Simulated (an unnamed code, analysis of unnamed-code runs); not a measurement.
**SnO2(010): segregation of F_O**

How does the energy of F_O change with depth under the (010) face of SnO2? Model: a cell of 72 host atoms with 1 O taken out and 1 F put in, a symmetric slab with vacuum.

Calculated with the unnamed code; plane-wave PAW DFT, PBEsol; a slab with vacuum, neutral defects.

## (1) Starting point

The cell holds 72 atoms: 24 Sn, 47 O and 1 F. Its edges and angles: a = 9.723 Å, b = 9.733 Å, c = 22.000 Å, α = 90.0°, β = 90.0°, γ = 90.0°. It derives from SnO2 (space group Pnnm), repeated 3×2×1. Vacuum lies along c. Nearest the centre at fractional (0.501, 0.571, 0.708): F46 at 0.00 Å, Sn28 at 2.01 Å, Sn4 at 2.01 Å, O35 at 2.55 Å, O45 at 3.10 Å, O21 at 3.10 Å, O70 at 3.24 Å, O22 at 3.24 Å.

Coordinates:

```xyz
72
Lattice="9.7227 0.0000 0.0000 0.0000 9.7332 0.0000 0.0000 0.0000 22.0000" Properties=species:S:1:pos:R:3
Sn    1.6251    2.5436    7.4667
Sn    3.2459    4.9136    9.8324
Sn    1.6255    2.4800   12.1674
Sn    3.2465    4.9765   14.5334
O     3.2457    1.4275    8.3239
O     1.6251    0.9765   10.7462
O     1.6254    3.9535    8.9316
O     3.2454    3.1269    6.4219
O     3.2461    1.5194   13.0677
O     1.6260    0.6942   15.5778
O     1.6257    3.8603   13.6766
O     3.2459    3.4099   11.2536
Sn    1.6245    7.4105    7.4666
Sn    3.2456    9.7799    9.8325
Sn    1.6254    7.3465   12.1679
Sn    3.2465    9.8438   14.5333
O     3.2453    6.2946    8.3241
O     1.6252    5.8431   10.7466
O     1.6252    8.8196    8.9321
O     3.2449    7.9939    6.4219
O     3.2460    6.3859   13.0683
O     1.6262    5.5598   15.5785
O     1.6258    8.7272   13.6766
O     3.2459    8.2763   11.2540
Sn    4.8659    2.5436    7.4666
Sn    6.4867    4.9137    9.8322
Sn    4.8666    2.4801   12.1674
Sn    6.4875    4.9764   14.5334
O     6.4865    1.4275    8.3238
O     4.8662    0.9764   10.7464
O     4.8662    3.9534    8.9316
O     6.4864    3.1270    6.4217
O     6.4871    1.5195   13.0678
O     4.8669    0.6949   15.5777
O     4.8667    3.8603   13.6764
O     6.4870    3.4097   11.2534
Sn    4.8655    7.4103    7.4667
Sn    6.4865    9.7799    9.8324
Sn    4.8664    7.3467   12.1680
Sn    6.4874    9.8438   14.5335
O     6.4864    6.2946    8.3239
O     4.8664    5.8431   10.7467
O     4.8660    8.8196    8.9319
O     6.4857    7.9937    6.4217
O     6.4870    6.3859   13.0683
F     4.8671    5.5597   15.5783
O     4.8667    8.7270   13.6771
O     6.4868    8.2764   11.2541
Sn    8.1068    2.5437    7.4665
Sn    9.7276    4.9135    9.8320
Sn    8.1075    2.4800   12.1674
Sn    9.7283    4.9765   14.5338
O     9.7274    1.4275    8.3236
O     8.1071    0.9766   10.7460
O     8.1071    3.9535    8.9314
O     9.7274    3.1279    6.4225
O     9.7279    1.5194   13.0678
O     8.1080    0.6946   15.5779
O     8.1077    3.8605   13.6764
O     9.7278    3.4097   11.2533
Sn    8.1064    7.4106    7.4663
Sn    9.7274    9.7798    9.8322
Sn    8.1073    7.3464   12.1679
Sn    9.7282    9.8434   14.5332
O     9.7271    6.2944    8.3235
O     8.1073    5.8430   10.7466
O     8.1068    8.8197    8.9318
O     9.7268    7.9950    6.4223
O     9.7278    6.3862   13.0689
O     8.1079    5.5596   15.5788
O     8.1074    8.7271   13.6769
O     9.7276    8.2763   11.2539
```

The cell's shortest repeat is 9.7 Å.

## (2) The clean slab

The slab is cut stoichiometric, symmetric and without a dipole, at the in-plane lattice of the database's bulk structure, and all its atoms relax. Miller indices refer to pymatgen's conventional standard cell, whose axes can be ordered otherwise than in the space-group symbol.

slab/input.yaml reads:

```yaml
crystal:
  lattice:
    - [3.240898, 0.0, 0.0]
    - [0.0, 4.866582, 0.0]
    - [0.0, 0.0, 22.0]
  atoms:
    - { symbol: Sn, position: [0.5, 0.5, 0.3367726] }
    - { symbol: Sn, position: [1.0, 1.0, 0.4455909] }
    - { symbol: Sn, position: [0.5, 0.5, 0.5544091] }
    - { symbol: Sn, position: [1.0, 1.0, 0.6632274] }
    - { symbol: O, position: [1.0, 0.321042, 0.3820725] }
    - { symbol: O, position: [0.5, 0.178958, 0.4908908] }
    - { symbol: O, position: [0.5, 0.821042, 0.4002909] }
    - { symbol: O, position: [1.0, 0.678958, 0.2914726] }
    - { symbol: O, position: [1.0, 0.321042, 0.5997091] }
    - { symbol: O, position: [0.5, 0.178958, 0.7085274] }
    - { symbol: O, position: [0.5, 0.821042, 0.6179275] }
    - { symbol: O, position: [1.0, 0.678958, 0.5091092] }
basis:
  ecutwfc: 420
  xc_grid: 2
hamiltonian:
  xc: pbesol
  pseudopotentials: { kind: paw, paw: { folder: soft_1 }, xc_functional: pbe }
kpoints:
  mp_grid: { grid: [6, 4, 1] }
scf:
  occupations: { method: fermi_dirac, width: 0.01 }
  max_iter: 100
relax:
  f_tol: 0.01
  max_steps: 100
  random_displacement: { amplitude: 0.03, seed: 2272 }
output:
  forces: true
  eigenvalues: true
```

The run is started by

```sh
> dft run input.yaml --threads 32 --pin off --max-ram 84787MiB --backend cuda --events-out ev --progress --plain --runs-dir out --max-vram 78GiB
```

Numbers of over 12 decimals in the logs are rounded to 6 here.

What it wrote:

```text
[...]
Engine: dft, aarch64-unknown-linux-gnu
[...]
Pseudopotential: Sn, paw, valence charge 14, recommended cutoff 420 eV (normal), soft_1/Sn.paw
Pseudopotential: O, paw, valence charge 6, recommended cutoff 420 eV (normal), soft_1/O.paw
Functional definition: PBEsol
[...]
Crystal: 12 atoms, lattice volume = 346.986 Å³
Basis set: ecut = 420 eV, 6775 PW (Γ), exchange–correlation on 48×72×300 points (8 copies of the dense FFT grid, shifted against one another)
Bands: 64, of which v1, the nominal top of the filled ones, is band 52 counted from 1 (51 counted from 0)
[...]
k-points: 14 of 24 (time reversal used)
[...]
Functional: x = pbesol(κ = 0.804, μ = 0.123457), c = pbesol(β = 0.046)
SCF iter   1: F=—  HF=-28295.005308 eV  |F-HF|=—  |Δ(HF+E_count)|=         —  Δρ=1.04e-1  dr2=4.18e1  ethr=3.10e-3  ⟨swp⟩=7.5  Hψ=4222  notcnv=0
[...]
SCF iter   2: F=—  HF=-28283.890488 eV  |F-HF|=—  |Δ(HF+E_count)|=   1.34e-1  Δρ=7.31e-3  dr2=1.64e-1  ethr=5.04e-4  ⟨swp⟩=2.4  Hψ=1233  notcnv=0  defer=91
[...]
SCF iter   7: F=-28283.853886 eV  HF=-28283.853882 eV  |F-HF|=3.67e-6  |Δ(HF+E_count)|=   1.16e-5  Δρ=6.66e-5  dr2=8.85e-6  ethr=7.00e-8  ⟨swp⟩=17.9  Hψ=4831  notcnv=0
SCF 2 converged in 7 iterations: F = -28283.853886 eV  dr2 = 8.85e-6
relax step   2: F+E_penalty+E_count = -28283.85388612 eV  Δ(F+E_penalty+E_count) = -5.037e-1 eV  max|allowed force component| = 7.478e-1 eV/Å  Δτ_max = 0.1874 Å  (7 SCF iters, dr2 threshold 1.00e-4 eV [...]
[...]
SCF 8 converged in 2 iterations: F = -28283.948246 eV  dr2 = 1.15e-8
[...]
SCF converged after 2 iterations
[...]
--- Forces (eV/Å), atoms counted from 1 ---
[...]
--- Band table (eV; the first three rows and the last of 14) ---
[...]
--- Relaxed structure (8 steps of the walk, 8 accepted, 0 SCFs on fresh bases) ---
[...]
```

Wall time 7.9 s (1 × NVIDIA GB200 with 32 threads of Arm Neoverse V2, shared host); peak memory 1.2 GiB; 30 s of CPU time.

The steps of the relaxation:

| step | energy less that of the first step (eV) | largest force component (eV/Å) |
| --- | --- | --- |
| 1 | 0.0000 | 2.3612 |
| 2 | -0.5037 | 0.7478 |
| 3 | -0.5772 | 0.4489 |
| 4 | -0.5904 | 0.0772 |
| 5 | -0.5959 | 0.0636 |
| 6 | -0.5978 | 0.0362 |
| 7 | -0.5980 | 0.0035 |
| 8 | -0.5980 | 0.0035 |

The atoms that moved most (Å, from the sites as typed, ahead of the random displacement, the mean shift of all atoms taken out):

| atom | dx | dy | dz | length |
| --- | --- | --- | --- | --- |
| O10 | 0.000 | -0.161 | -0.010 | 0.161 |
| O8 | 0.000 | -0.161 | 0.010 | 0.161 |
| O11 | 0.000 | -0.121 | 0.083 | 0.147 |
| O5 | 0.000 | -0.121 | -0.083 | 0.146 |
| Sn1 | 0.000 | 0.126 | 0.058 | 0.139 |
| Sn4 | 0.000 | 0.126 | -0.058 | 0.138 |
| O6 | 0.000 | 0.122 | -0.054 | 0.134 |
| O12 | 0.000 | 0.122 | 0.054 | 0.134 |

The relaxed structure:

```
Sn O
1.0
     3.24090    0.00000    0.00000
     0.00000    4.86658    0.00000
     0.00000    0.00000   22.00000
Sn O
4 8
Direct
  0.50153 0.52274 0.33939
  0.00156 0.00963 0.44693
  0.50155 0.50963 0.55308
  0.00147 0.02272 0.66061
  0.00156 0.29312 0.37830
  0.50155 0.20090 0.48843
  0.50156 0.81206 0.40605
  0.00153 0.64272 0.29191
  0.00154 0.31205 0.59396
  0.50146 0.14269 0.70809
  0.50154 0.79310 0.62171
  0.00156 0.70090 0.51158
```

With the common shift taken out, atoms move by up to 0.16 Å from the bulk-cut sites, and by up to 0.13 Å along the normal.

On a dense mesh the slab's energy differs by under 1 meV an atom, so the sampling is kept; the layers are compared at one sampling, where most of this error should cancel, which was not tested.

## (3) Does the supercell reconstruct?

The clean supercell is relaxed from displaced atoms, since a reconstruction that only the larger cell allows would otherwise be counted to the defect.

pristine.relax/input.yaml reads:

```yaml
crystal:
  lattice:
    - [9.722694, 0.0, 0.0]
    - [0.0, 9.733164, 0.0]
    - [0.0, 0.0, 22.0]
  atoms:
    - { symbol: Sn, position: [0.16717771, 0.26136814, 0.33939498] }
    - { symbol: Sn, position: [0.33385194, 0.50481615, 0.44692798] }
    - { symbol: Sn, position: [0.16718346, 0.25481428, 0.55307581] }
    - { symbol: Sn, position: [0.3338241, 0.51136248, 0.66060881] }
[... 62 atom lines left out ...]
    - { symbol: O, position: [0.83385195, 0.90602957, 0.40604781] }
    - { symbol: O, position: [1.00050916, 0.82136023, 0.29191316] }
    - { symbol: O, position: [1.00051368, 0.65602404, 0.59395513] }
    - { symbol: O, position: [0.8338192, 0.57134428, 0.7080932] }
    - { symbol: O, position: [0.83384759, 0.89655105, 0.62170802] }
    - { symbol: O, position: [1.00051866, 0.85044848, 0.51157643] }
basis:
  ecutwfc: 420
  xc_grid: 2
hamiltonian:
  xc: pbesol
  pseudopotentials: { kind: paw, paw: { folder: soft_1 }, xc_functional: pbe }
kpoints:
  mp_grid: { grid: [2, 2, 1] }
scf:
  occupations: { method: fermi_dirac, width: 0.01 }
  max_iter: 80
output:
  forces: true
relax:
  f_tol: 0.015
  max_steps: 80
  random_displacement: { amplitude: 0.05, seed: 2281 }
```

What it wrote:

```text
[...]
Crystal: 72 atoms, lattice volume = 2081.917 Å³
Basis set: ecut = 420 eV, 40601 PW (Γ), exchange–correlation on 144×144×300 points (8 copies of the dense FFT grid, shifted against one another)
Bands: 384, of which v1, the nominal top of the filled ones, is band 312 counted from 1 (311 counted from 0)
[...]
k-points: 4
[...]
relax step   1: F+E_penalty+E_count = -169702.38923316 eV  Δ(F+E_penalty+E_count) = +0.000e0 eV  max|allowed force component| = 2.084e0 eV/Å  Δτ_max = 0.0000 Å  (11 SCF iters, dr2 threshold 5.63e-6 eV [...]
[...]
SCF iter   2: F=—  HF=-169703.526478 eV  |F-HF|=—  |Δ(HF+E_count)|=   2.67e-1  Δρ=4.14e-3  dr2=2.99e-1  ethr=1.60e-4  ⟨swp⟩=3.0  Hψ=1939  notcnv=0  defer=264
[...]
SCF iter   7: F=-169703.460174 eV  HF=-169703.460179 eV  |F-HF|=5.79e-6  |Δ(HF+E_count)|=   5.27e-7  Δρ=5.00e-5  dr2=3.59e-5  ethr=1.60e-8  ⟨swp⟩=3.0  Hψ=5809  notcnv=0
SCF 2 converged in 7 iterations: F = -169703.460174 eV  dr2 = 3.59e-5
[...]
SCF 5 converged in 7 iterations: F = -169703.689433 eV  dr2 = 9.61e-8
[...]
relax step   5: F+E_penalty+E_count = -169703.68943270 eV  Δ(F+E_penalty+E_count) = -1.115e-3 eV  max|allowed force component| = 4.972e-3 eV/Å  Δτ_max = 0.0106 Å  (7 SCF iters, accepted)
SCF converged after 7 iterations
[...]
```

Wall time 6.8 s (1 × NVIDIA GB200 with 32 threads); peak memory 1.5 GiB; 24 s of CPU time.

Atoms end at most 0.00 Å from the small cell's positions, so the small cell's structure is at least a local minimum.

## (4) The defect, layer by layer

Each layer's defect is relaxed from random displacements. Layer 1 is shown in full.

layer1_M1.relax/input.yaml reads:

```yaml
crystal:
  lattice:
    - [9.722694, 0.0, 0.0]
    - [0.0, 9.733164, 0.0]
    - [0.0, 0.0, 22.0]
  atoms:
    - { symbol: Sn, position: [0.1671451, 0.26133005, 0.33939643] }
    - { symbol: Sn, position: [0.33384274, 0.5048318, 0.4469281] }
    - { symbol: Sn, position: [0.16718724, 0.25479805, 0.5530652] }
    - { symbol: Sn, position: [0.33390945, 0.51129576, 0.66061106] }
    - { symbol: O, position: [0.33382645, 0.14666599, 0.3783608] }
    - { symbol: O, position: [0.16714866, 0.10032787, 0.4884649] }
    - { symbol: O, position: [0.16717773, 0.40618518, 0.40597961] }
    - { symbol: O, position: [0.33380121, 0.32126128, 0.29190343] }
    - { symbol: O, position: [0.33387022, 0.15610669, 0.59398559] }
    - { symbol: O, position: [0.16723376, 0.07132635, 0.7080825] }
    - { symbol: O, position: [0.16720782, 0.3966116, 0.62166469] }
    - { symbol: O, position: [0.33384915, 0.3503355, 0.51152893] }
    - { symbol: Sn, position: [0.1670856, 0.76136909, 0.3393895] }
    - { symbol: Sn, position: [0.33381887, 1.00480341, 0.44693023] }
    - { symbol: Sn, position: [0.16717929, 0.75479561, 0.55308455] }
    - { symbol: Sn, position: [0.33390484, 1.01136982, 0.66060675] }
    - { symbol: O, position: [0.33378726, 0.64671874, 0.37836717] }
    - { symbol: O, position: [0.16715672, 0.60033353, 0.48848053] }
    - { symbol: O, position: [0.1671502, 0.90614029, 0.40600332] }
    - { symbol: O, position: [0.33374282, 0.82130281, 0.29190661] }
    - { symbol: O, position: [0.33385897, 0.65609731, 0.59401541] }
    - { symbol: O, position: [0.16725917, 0.57122512, 0.70811501] }
    - { symbol: O, position: [0.16721409, 0.8966443, 0.62166304] }
    - { symbol: O, position: [0.33384932, 0.85032235, 0.51154334] }
    - { symbol: Sn, position: [0.50047336, 0.26133185, 0.33939132] }
    - { symbol: Sn, position: [0.66717558, 0.50483643, 0.44691847] }
    - { symbol: Sn, position: [0.50053587, 0.25480898, 0.55306563] }
    - { symbol: Sn, position: [0.6672541, 0.51128573, 0.66060855] }
    - { symbol: O, position: [0.66714822, 0.14666615, 0.3783526] }
    - { symbol: O, position: [0.50049855, 0.1003144, 0.48847371] }
    - { symbol: O, position: [0.50049731, 0.40617371, 0.40597993] }
    - { symbol: O, position: [0.66713755, 0.32127353, 0.2918973] }
    - { symbol: O, position: [0.66721144, 0.15611222, 0.59398888] }
    - { symbol: O, position: [0.50057598, 0.07139329, 0.7080783] }
    - { symbol: O, position: [0.50054919, 0.39661646, 0.62165496] }
    - { symbol: O, position: [0.66720186, 0.35032213, 0.51151768] }
    - { symbol: Sn, position: [0.5004225, 0.76134682, 0.33939323] }
    - { symbol: Sn, position: [0.66715386, 1.0048057, 0.44692603] }
    - { symbol: Sn, position: [0.50052075, 0.75481236, 0.55309157] }
    - { symbol: Sn, position: [0.66724418, 1.01136995, 0.66061246] }
    - { symbol: O, position: [0.66714046, 0.64671274, 0.37835853] }
    - { symbol: O, position: [0.50051522, 0.60032407, 0.48848572] }
    - { symbol: O, position: [0.5004765, 0.90613587, 0.40599594] }
    - { symbol: O, position: [0.66706621, 0.82128863, 0.29189434] }
    - { symbol: O, position: [0.66719913, 0.65609704, 0.59401484] }
    - { symbol: F, position: [0.50059153, 0.57121181, 0.7081056] }
    - { symbol: O, position: [0.50055027, 0.89662209, 0.62168701] }
    - { symbol: O, position: [0.66718427, 0.85033302, 0.51154798] }
    - { symbol: Sn, position: [0.83380654, 0.26134676, 0.33938834] }
    - { symbol: Sn, position: [1.00050647, 0.50481569, 0.44690911] }
    - { symbol: Sn, position: [0.83386902, 0.25480174, 0.5530637] }
    - { symbol: Sn, position: [1.00057901, 0.5112973, 0.66062569] }
    - { symbol: O, position: [1.00048873, 0.14665961, 0.37834541] }
    - { symbol: O, position: [0.83383426, 0.10033608, 0.48845664] }
    - { symbol: O, position: [0.83382981, 0.40618817, 0.40597153] }
    - { symbol: O, position: [1.00048665, 0.32136193, 0.29193007] }
    - { symbol: O, position: [1.00053069, 0.15610177, 0.59399039] }
    - { symbol: O, position: [0.83392237, 0.07136298, 0.70808683] }
    - { symbol: O, position: [0.83389625, 0.39662944, 0.62165571] }
    - { symbol: O, position: [1.00052485, 0.35031427, 0.51151406] }
    - { symbol: Sn, position: [0.83375733, 0.76137865, 0.33937801] }
    - { symbol: Sn, position: [1.0004825, 1.00479486, 0.44691978] }
    - { symbol: Sn, position: [0.83385283, 0.7547839, 0.55308684] }
    - { symbol: Sn, position: [1.00056272, 1.01132799, 0.66060037] }
    - { symbol: O, position: [1.00045673, 0.64669925, 0.378339] }
    - { symbol: O, position: [0.83385781, 0.60031486, 0.48848071] }
    - { symbol: O, position: [0.83380235, 0.90614805, 0.40599148] }
    - { symbol: O, position: [1.00041868, 0.82142206, 0.29192386] }
    - { symbol: O, position: [1.00052572, 0.65613114, 0.59403978] }
    - { symbol: O, position: [0.83391181, 0.57119796, 0.70812516] }
    - { symbol: O, position: [0.83386399, 0.89663084, 0.62167882] }
    - { symbol: O, position: [1.00050373, 0.85031749, 0.51154194] }
basis:
  ecutwfc: 420
  xc_grid: 2
hamiltonian:
  xc: pbesol
  pseudopotentials: { kind: paw, paw: { folder: soft_1 }, xc_functional: pbe }
kpoints:
  mp_grid: { grid: [2, 2, 1] }
magnetization:
  spin_polarized: true
  initial_magnetization: 1
  spin_locking: { lock_magnetization: hard }
scf:
  occupations: { method: fermi_dirac, width: 0.01 }
  max_iter: 100
output:
  forces: true
relax:
  f_tol: 0.03
  max_steps: 90
  random_displacement: { amplitude: 0.05, seed: 2273 }
```

What it wrote:

```text
[...]
Crystal: 72 atoms, lattice volume = 2081.917 Å³
Basis set: ecut = 420 eV, 40601 PW (Γ), exchange–correlation on 144×144×300 points (8 copies of the dense FFT grid, shifted against one another)
Bands: 385, of which v1, the nominal top of the filled ones, is band 313 counted from 1 (312 counted from 0)
[...]
k-points: 4
[...]
SCF iter  14: F=-169942.183417 eV  HF=-169942.183414 eV  |F-HF|=2.85e-6  |Δ(HF+E_count)|=   3.25e-7  Δρ=5.30e-6 (↑5.30e-6 ↓4.75e-6)  dr2=3.07e-6  dr2_m=4.15e-8  M=1.000 μB ∫|m|=1.041 μB  ethr=1.69e-9  [...]
SCF 1 converged in 14 iterations: F = -169942.183417 eV  dr2 = 3.07e-6
[...]
relax step   1: F+E_penalty+E_count = -169942.18341690 eV  Δ(F+E_penalty+E_count) = +0.000e0 eV  max|allowed force component| = 2.874e0 eV/Å  Δτ_max = 0.0000 Å  (14 SCF iters, dr2 threshold 2.25e-5 eV [...]
[...]
SCF 4 converged in 10 iterations: F = -169944.048466 eV  dr2 = 4.64e-8
[...]
SCF 5 converged in 7 iterations: F = -169944.119898 eV  dr2 = 5.44e-6
[...]
SCF 6 converged in 9 iterations: F = -169944.121698 eV  dr2 = 8.30e-9
relax step   6: F+E_penalty+E_count = -169944.12169753 eV  Δ(F+E_penalty+E_count) = -1.800e-3 eV  max|allowed force component| = 1.741e-2 eV/Å  Δτ_max = 0.0099 Å  (9 SCF iters, accepted)
SCF converged after 9 iterations
[...]
```

Elapsed: 16 s, on 1 × NVIDIA GB200 with 32 threads; peak memory 1.7 GiB; 81 s of CPU time.

The steps of the relaxation:

| step | energy less that of the first step (eV) | largest force component (eV/Å) |
| --- | --- | --- |
| 1 | 0.0000 | 2.8741 |
| 2 | -1.4473 | 1.0534 |
| 3 | -1.8597 | 0.3004 |
| 4 | -1.8650 | 0.4795 |
| 5 | -1.9365 | 0.0541 |
| 6 | -1.9383 | 0.0174 |

The atoms that moved most (Å, from the sites as typed, ahead of the random displacement, the mean shift of all atoms taken out):

| atom | dx | dy | dz | length |
| --- | --- | --- | --- | --- |
| O35 | -0.001 | 0.006 | 0.143 | 0.144 |
| Sn4 | -0.084 | -0.058 | -0.098 | 0.142 |
| Sn28 | 0.082 | -0.059 | -0.099 | 0.141 |
| F46 | -0.002 | 0.124 | -0.049 | 0.134 |
| O36 | -0.014 | 0.044 | 0.072 | 0.085 |
| O12 | 0.013 | 0.043 | 0.071 | 0.084 |
| O11 | -0.057 | -0.023 | -0.024 | 0.066 |
| O59 | 0.056 | -0.023 | -0.024 | 0.065 |

Neighbours of F46 at the end:

| atom | distance (Å) |
| --- | --- |
| Sn4 | 2.164 |
| Sn28 | 2.165 |
| O35 | 2.495 |
| O21 | 3.011 |
| O45 | 3.013 |
| O22 | 3.213 |
| O70 | 3.215 |
| O47 | 3.560 |

(Part 1 of 2 ends here.)

[Logs are printed without paths, hosts, clocks, repeated set-up lines and the standing remarks that a program may print on its own settings, such as how far it seeks lower states.]

[Hosts, paths, dates, database ids (printed as entryN), source tags and the programs' standing remarks are cut or masked in the printed files.]

[Maps of the electrostatic potential energy from the unnamed code leave out the sawtooth potential of an applied field or a dipole correction, so their vacuum need not be flat.]
